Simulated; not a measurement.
# O-17 NMR of the central transition in Li2SnH10O8

Cell: a measured structure from the Crystallography Open Database (COD), ions relaxed with PBE at fixed cell.

Space group P2_1/c (No. 14); a = 6.1028, b = 10.4708, c = 6.0003 Å, β = 118.25°.

| site | Wyckoff | site symmetry | x | y | z |
| --- | --- | --- | --- | --- | --- |
| Li | 4e | 1 | 0.8261 | 0.5649 | 0.1563 |
| Sn | 2b | -1 | 0.5000 | 0.5000 | 0.5000 |
| H7 | 4e | 1 | 0.4307 | 0.6233 | 0.1096 |
| H11 | 4e | 1 | 0.3469 | 0.2914 | 0.2124 |
| H15 | 4e | 1 | 0.1975 | 0.6960 | 0.3698 |
| H19 | 4e | 1 | 0.8565 | 0.3746 | 0.3490 |
| H23 | 4e | 1 | 0.0222 | 0.3681 | 0.1953 |
| O27 | 4e | 1 | 0.5874 | 0.6168 | 0.2708 |
| O31 | 4e | 1 | 0.2838 | 0.3803 | 0.1905 |
| O35 | 4e | 1 | 0.1731 | 0.6056 | 0.3997 |
| O39 | 4e | 1 | 0.8479 | 0.3697 | 0.1764 |

One atom of each set is listed.

Computed with an electronic-structure code: DFT, r2SCAN, plane waves and PAW, scalar-relativistic, 500 eV cutoff, Γ-centred 4×2×4 k-points, Fermi–Dirac smearing 0.02 eV.

O-17 has I = 5/2 and Q = -25.58 mb (Pyykkö 2018); at 11.7 T its Larmor frequency is ν₀ = 67.6 MHz. Only the quadrupole interaction is simulated: positions count from each site's isotropic chemical shift, and J coupling is left out, as are shift anisotropy and dipolar coupling, which fast spinning averages.

Problem. Give C_Q, η, the quadrupolar product P_Q = |C_Q|(1 + η²/3)^½, the second-order isotropic shift and the breadth of the pattern (fast magic-angle spinning) for each O site.

Solution. 

```
site                                                                        first shell  C_Q (MHz)     η  P_Q (MHz)  δ_QIS (ppm)  breadth (kHz)
 O27  1 H at 0.99 Å, 1 Li at 1.96 Å, 1 Sn at 2.09 Å; also 1 H at 1.86 Å, 1 Li at 3.23 Å       5.98  0.96       6.84        -61.4           9.16
 O31                  1 H at 0.99 Å, 1 Li at 1.95 Å, 1 Sn at 2.11 Å; also 1 H at 1.61 Å      -6.36  0.72       6.89        -62.4           9.67
 O35  1 H at 0.99 Å, 1 Li at 1.97 Å, 1 Sn at 2.10 Å; also 1 H at 1.61 Å, 1 Li at 3.20 Å      -6.20  0.80       6.82        -61.2           9.39
 O39                        2 H at 1.01–1.02 Å, 1 Li at 2.05 Å; also 2 H at 1.75–1.84 Å       6.39  0.96       7.30        -70.1           10.4
```

δ_QIS = −(ν_Q²/30ν₀²)[I(I+1) − 3/4](1 + η²/3) × 10⁶ ppm with ν_Q = 3|C_Q|/[2I(2I−1)]; it falls as 1/B₀² in ppm, and the breadth as 1/B₀ in kHz.

The largest force is 0.5 eV/Å, so the atoms aren't at the calculated equilibrium and relaxing them would move these values. Without spin–orbit coupling (the program notes it for Sn) the gradients can shift by some per cent, and by up to a factor of two, as the program warns.

Time and hardware: the run behind this (42 atoms in its input) took 78 s of wall time on one thread of Intel Xeon 6975P-C (Granite Rapids). Launch command: `dft run input.yaml --threads 1 --pin off --max-ram 3072MiB --backend cpu --events-out ev --progress --plain --runs-dir out`. The host was shared, so the time is rough. The program was a development build.
